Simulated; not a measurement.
## How far is this TiW₃C₄ from the hull?

Level of theory: DFT PBE, scalar-relativistic, plane waves, PAW. Settings: cutoff 420 eV, Γ-centred meshes spaced at most about 0.3 Å⁻¹, and about 0.25 Å⁻¹ or finer for metals (2π included), Gaussian smearing. No spin polarisation.

The zero of energy is the elements' standard structures at the same level; no fitted shifts are applied.

These are static total energies at zero pressure. Spin–orbit coupling, which can matter for W, is left out. The reference form of C is held partly by dispersion forces, which this level lacks.

The competitors are the elements and 8 reference phases of this chemical system (from databases or known types: Ti2C, Ti3C2, Ti8C5, TiC, TiW, TiWC2, W2C, WC), relaxed at the same level; other known phases may be missing.

The candidate was reached from: Ti and W ordered on rock salt sites.

```cif
data_structure
_symmetry_space_group_name_H-M 'P4/mmm'
_symmetry_Int_Tables_number 123
_cell_length_a 3.0901
_cell_length_b 3.0901
_cell_length_c 8.6948
_cell_angle_alpha 90.000
_cell_angle_beta 90.000
_cell_angle_gamma 90.000
_cell_volume 83.03
loop_
_atom_site_label
_atom_site_type_symbol
_atom_site_symmetry_multiplicity
_atom_site_Wyckoff_symbol
_atom_site_fract_x
_atom_site_fract_y
_atom_site_fract_z
_atom_site_occupancy
Ti1 Ti 1 d 0.50000 0.50000 0.50000 1
W1 W 2 g 0.00000 0.00000 0.74289 1
W2 W 1 c 0.50000 0.50000 0.00000 1
C1 C 1 a 0.00000 0.00000 0.00000 1
C2 C 2 h 0.50000 0.50000 0.25248 1
C3 C 1 b 0.00000 0.00000 0.50000 1
```

The lowest competing mixture at this composition:

```tsv
phase	space group	source	share of atoms	ΔE_f (eV/atom)
TiC	Fm-3m (No. 225)	textbook type	0.2500	-0.831
WC	P-6m2 (No. 187)	Materials Project	0.7500	-0.145
```

Task: What are the hull's energy here, the candidate's formation energy and its margin?

Result: The hull lies at -0.317 eV/atom, the weighted sum of the last column. The candidate has -0.062 eV/atom, which is 0.26 eV/atom above it (0.25 eV/atom from unrounded values). The candidate matches no cell in the subsets of the Crystallography Open Database and the Materials Project at hand. A phase this far over the hull is unlikely to be made.
